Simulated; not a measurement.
Below is a relaxed structure of TiW5N6. The cell was found from a structure generator's guess, not taken from experiment.

The calculation used an electronic-structure code, DFT PBE, scalar-relativistic, plane waves, PAW. Cutoff 420 eV, Γ-centred mesh, Gaussian smearing, no spin polarisation.

```
Ti W N
1.0
     2.87157    0.00000    0.00000
    -1.43579    2.48685    0.00000
     0.00000    0.00000   17.19057
Ti W N
1 5 6
Direct
  0.33333 0.66667 0.00000
  0.33333 0.66667 0.83688
  0.33333 0.66667 0.16312
  0.33333 0.66667 0.33123
  0.33333 0.66667 0.50000
  0.33333 0.66667 0.66877
  0.00000 0.00000 0.75464
  0.00000 0.00000 0.91661
  0.00000 0.00000 0.08339
  0.00000 0.00000 0.24536
  0.00000 0.00000 0.41402
  0.00000 0.00000 0.58598
```

The zero of energy is the elements' standard structures at the same level (N₂ as a molecule); no fitted shifts are applied.

Question: What space group does it have?

Answer: P-6m2 (No. 187), with Ti and W ordered on tungsten carbide sites. Conventional cell: a = 2.872 Å, c = 17.191 Å. Ti has 6 N at 2.19 Å, 2 W at 2.80 Å and 6 Ti at 2.87 Å; around W on a site of symmetry 3m lie 6 N at 2.15–2.18 Å, 1 Ti at 2.80 Å and 7 W at 2.87–2.89 Å; W on a second site of symmetry 3m is surrounded by 6 N at 2.18–2.22 Å and 8 W at 2.87–2.90 Å; around N on its first site lie 6 W at 2.18–2.22 Å; 3 more sites not described.

Question: How far does it lie from the elements in energy?

Answer: −0.37 eV/atom. Whether it is stable depends on the other phases of the system, which aren't compared here.

Question: Is it a metal?

Answer: Yes, bands cross the Fermi level on the 18×18×4 mesh.

The last run used an 18×18×4 mesh (in the run's order of axes) for its 12-atom cell and Gaussian smearing of 0.10 eV. These runs have no spin–orbit coupling, which can matter for W. Symmetry constrained the relaxation, so the result can be a saddle point.

Wall time of the runs with 12 atoms in the input, where recorded: PBE single point, 13 s; PBE cell relaxation (2 runs), 60 s to 4.5 min each. They ran on 4 threads of Arm Neoverse V1. Launch command: `dft run input.yaml --threads 4 --pin off --max-ram 8192MiB --backend cpu --events-out ev --progress --plain --runs-dir out`. This isn't a like-for-like benchmark. The hosts were shared with other jobs. The program was a development build.
